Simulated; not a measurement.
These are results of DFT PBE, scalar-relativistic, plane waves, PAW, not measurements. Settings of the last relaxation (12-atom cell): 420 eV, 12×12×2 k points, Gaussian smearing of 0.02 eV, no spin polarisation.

Formation energies are uncorrected and count from the elements' standard states at the same level.

Q: Suggest a trial structure for a trigonal semiconductor that holds Ga and 2 more elements, with a gap near 0.8 eV, a formation energy near −0.27 eV/atom and about 10 Å³ per atom, in a cell of 12 atoms.

A: ScGa5N6, space group P-3m1 (No. 164). Around Sc lie 6 N at 2.20 Å, 6 Sc at 3.06 Å and 6 Ga at 3.07 Å; Ga on a site of symmetry 3m has 6 N at 2.14–2.15 Å, 9 Ga at 3.03–3.06 Å and 3 Sc at 3.07 Å; around Ga on a second site of symmetry 3m lie 6 N at 2.15 Å; around N on its first site lie 3 Ga at 2.14 Å and 3 Sc at 2.20 Å; 3 more sites not described.

```cif
data_structure
_symmetry_space_group_name_H-M 'P 1'
_symmetry_Int_Tables_number 1
_cell_length_a 3.0591
_cell_length_b 3.0591
_cell_length_c 14.8534
_cell_angle_alpha 90.000
_cell_angle_beta 90.000
_cell_angle_gamma 120.000
_cell_volume 120.38
loop_
_atom_site_label
_atom_site_type_symbol
_atom_site_fract_x
_atom_site_fract_y
_atom_site_fract_z
_atom_site_occupancy
Sc1 Sc 0.00000 0.00000 0.00000 1
Ga1 Ga 0.33333 0.66667 0.83096 1
Ga2 Ga 0.66667 0.33333 0.66523 1
Ga3 Ga 0.00000 0.00000 0.50000 1
Ga4 Ga 0.33333 0.66667 0.33477 1
Ga5 Ga 0.66667 0.33333 0.16904 1
N1 N 0.66667 0.33333 0.91197 1
N2 N 0.00000 0.00000 0.74810 1
N3 N 0.33333 0.66667 0.58264 1
N4 N 0.66667 0.33333 0.41736 1
N5 N 0.00000 0.00000 0.25190 1
N6 N 0.33333 0.66667 0.08803 1
```

* Volume per atom: 10.03 Å³
* Density: 6.59 g/cm³
* Energy over the elements: −0.271 eV/atom
* Gap on the 12×12×2 mesh of the 12-atom cell: 0.79 eV

It was reached by relaxing an invented guess, and it needn't be the stable form of this composition. The answer needn't be unique; the calculation gave this one.

Kohn–Sham gaps at this level usually fall short of measured ones. A structure relaxed within its symmetry needn't be a true minimum.

Wall times with 12 atoms in the input, where recorded: PBE single point (2 runs), 12 to 42 s each; PBE cell relaxation (3 runs), 31 s to 3 min each. They ran on one thread of Intel Xeon at 2.5 GHz (Skylake/Cascade Lake). Launch command: `dft run input.yaml --threads 1 --pin off --max-ram 2560MiB --backend cpu --events-out ev --progress --plain --runs-dir out`. Each time covers all that its run computed. The hosts were shared, so the times are rough. The program was a development build.
